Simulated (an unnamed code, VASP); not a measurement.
BeH2 in VASP and in the unnamed code

```
CELL_PARAMETERS angstrom
-3.85845 3.85845 3.85845
3.85845 -3.85845 3.85845
3.85845 3.85845 -3.85845
ATOMIC_POSITIONS crystal
Be 0.50000 0.75000 0.25000
Be 0.75000 0.25000 0.50000
Be 0.75000 0.50000 0.25000
Be 0.50000 0.25000 0.75000
Be 0.25000 0.75000 0.50000
Be 0.25000 0.50000 0.75000
H 0.65874 0.00000 0.34126
H 0.65874 0.65874 0.31749
H 0.34126 0.68251 0.34126
H 0.34126 0.65874 0.00000
H 0.68251 0.34126 0.34126
H 0.65874 0.31749 0.65874
H 0.00000 0.34126 0.65874
H 0.65874 0.34126 0.00000
H 0.00000 0.65874 0.34126
H 0.34126 0.00000 0.65874
H 0.34126 0.34126 0.68251
H 0.31749 0.65874 0.65874
```

Alike in both runs: functional PBE; k mesh 4 × 4 × 4; occupations gaussian, width 0.02 eV; no spin polarisation.

The unnamed code relaxed the structure, and its values are those at the end. VASP's run is a single point on that final structure, the one shown.

|  | VASP | unnamed code |
| --- | --- | --- |
| version | VASP 6.6.1 | unnamed code |
| potentials or method | VASP PAW PBE potentials, release 64 (Be, H) | scalar-relativistic, plane waves, PAW |
| plane-wave cutoff (eV) | 520 | 420 |
| valence electrons in the cell | 24 | 24 |

The unnamed code gave:

| Property | Result |
| --- | --- |
| gap on the k mesh at the Fermi level (eV) | 5.87 |
| least direct gap on the mesh (eV) | 6.00 |
| pressure (GPa) | 0.0 |

What did VASP give for the same quantities?

gap on the k mesh at the Fermi level (eV): 5.87; least direct gap on the mesh (eV): 5.99; pressure (GPa): 0.0.

A k mesh can miss the band edges.

Run times:

- unnamed code: 14 s of wall time on 1 thread of an Arm Neoverse V1, started by `dft run input.yaml --threads 1 --pin off --max-ram 2048MiB --backend cpu --events-out ev --progress --plain --runs-dir out`.

Each time is that of a single run on a shared host, so it is rough. The unnamed code's time covers its whole relaxation, of 3 steps. The unnamed code was a development build. These times show the scale of the cost.
